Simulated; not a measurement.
Method: DFT PBE, scalar-relativistic, plane waves, PAW. All cells share a 420 eV cutoff and Γ-centred k meshes spaced about 0.3 Å⁻¹ or finer (0.25 for metals, 2π included). No spin polarisation.

Relaxed structures of Zn2CdSeS2, with energies over the first row. Coordination counts S or Se atoms around Cd and Zn (for each partner element, those within 1.25 times its shortest distance or 1.15 times the sum of covalent radii, where it is the nearest in units of that sum or under 1.3).

```
#    form                              sites  V (Å³/atom)  coordination  ΔE (meV/atom)
1  Cmc2_1          Zn 8b; Cd 4a; Se 4a; S 8b         23.0    Zn 4, Cd 4              0
2    Imm2          Zn 4d; Cd 2a; Se 2b; S 4d         23.0    Zn 4, Cd 4             10
3    Imm2  Zn 2a, 2a; Cd 2a; Se 2b; S 2b, 2b         23.1    Zn 4, Cd 4             13
4    P3m1  Zn 1b, 1c; Cd 1a; Se 1a; S 1c, 1b         23.2    Zn 4, Cd 4             16
```

A further structure, relaxed alike:

```yaml
crystal:
  lattice:
    - [4.00126, 0.00000, 0.00000]
    - [-2.00063, 3.46520, 0.00000]
    - [0.00000, 0.00000, 9.99607]
  atoms:
    - { symbol: Zn, position: [0.33333, 0.66667, 0.34217] }
    - { symbol: Zn, position: [0.66667, 0.33333, 0.64899] }
    - { symbol: Cd, position: [0.00000, 0.00000, 0.01534] }
    - { symbol: Se, position: [0.66667, 0.33333, 0.89585] }
    - { symbol: S, position: [0.00000, 0.00000, 0.26979] }
    - { symbol: S, position: [0.33333, 0.66667, 0.57786] }
```

Question: Place it among the others.

Answer: It is the highest, 42 meV/atom above row 1, with space group P3m1 (No. 156) and 23.1 Å³/atom. Counting S or Se atoms around Cd and Zn, this cell and row 1 both have Zn 4, Cd 4. Zn on its first site is surrounded by 4 S at 2.36–2.42 Å; Cd is surrounded by 1 S at 2.54 Å and 3 Se at 2.60 Å; around Se lie 1 Zn at 2.47 Å and 3 Cd at 2.60 Å; S on its first site is surrounded by 3 Zn at 2.42 Å and 1 Cd at 2.54 Å; 2 more sites not described.

With atoms moved at random, row 1 came back. Row 2, row 3, row 4 and the further cell had no clear such test and can be saddle points.

Timing: 5 of the runs behind this (PBE cell relaxation; inputs of 6 to 12 atoms) needed 4.5 to 16 min of wall time each (median 6.5 min), on one thread of Intel Xeon at 2.5 GHz (Skylake/Cascade Lake). Launch command: `dft run input.yaml --threads 1 --pin off --max-ram 2560MiB --backend cpu --events-out ev --progress --plain --runs-dir out`. The hosts were shared, so the times are rough. The program was a development build.
